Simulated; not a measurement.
A crystal relaxed with r2SCAN in a PAW code has space group P2_1/m (No. 11) and a = 5.881 Å, b = 3.815 Å, c = 5.945 Å, β = 98.8°.

| atom | site | x | y | z |
| --- | --- | --- | --- | --- |
| Y | 2e | 0.9452 | 0.7500 | 0.7522 |
| O | 2e | 0.8777 | 0.7500 | 0.3525 |
| O | 2e | 0.2191 | 0.7500 | 0.0649 |
| Xx | 2e | 0.4662 | 0.2500 | 0.7131 |
| O | 2e | 0.4487 | 0.2500 | 0.3545 |

The r2SCAN gap is indirect, 4.72 eV (D–B (0.46 of the way from D) to Γ), below the direct gap of 4.76 eV at Γ. HSE06 gives an indirect gap of 5.69 eV, from D–B (0.46 of the way from D) to Γ; the least direct gap is 5.72 eV at Γ. Meshes: r2SCAN 4×6×4, HSE06 4×4×4. r2SCAN's ε∞ is a tensor with principal values 3.8, 4.2, 4.3.

Q: Which element is Xx?
A. La
B. Sc
C. Lu

A: B. Xx is Sc: a 10-atom cell of YScO₃ built on A-La2O3 (relaxed group P2_1/m). Around Y lie 7 O at 2.27–2.47 Å; around O lie 1 Sc at 2.00 Å and 3 Y at 2.30–2.35 Å; around O lie 1 Sc at 2.10 Å and 3 Y at 2.27–2.47 Å; around Sc lie 5 O at 2.00–2.12 Å; around O lie 3 Sc at 2.03–2.12 Å and 1 Y at 2.31 Å.

Spin-unpolarised throughout. Whether this structure exists isn't addressed.

The runs are scalar-relativistic, without spin-orbit coupling.

Where an edge lies off the special points, it is a point of the mesh or the k point where a search put PBE's edge or least direct gap, reused for the other functionals, whose own edges may lie a little apart.

The meshes of the hybrids are coarse, so their gaps aren't converged to the digits shown.

Time and hardware: 7 timed runs behind this (inputs of 10 atoms) needed 7.8 s to 3.4 min of wall time each (median 2.1 min), on 4 threads of Arm Neoverse V2. Among them: PBE band structure, 7.8 s; r2SCAN single point, 13 s; r2SCAN relaxation, 85 s; PBE relaxation, 2.1 min; HSE06 single point, 2.9 min. Each time covers all that its run computed. The hosts were shared, so the times are rough. The program was a development build.
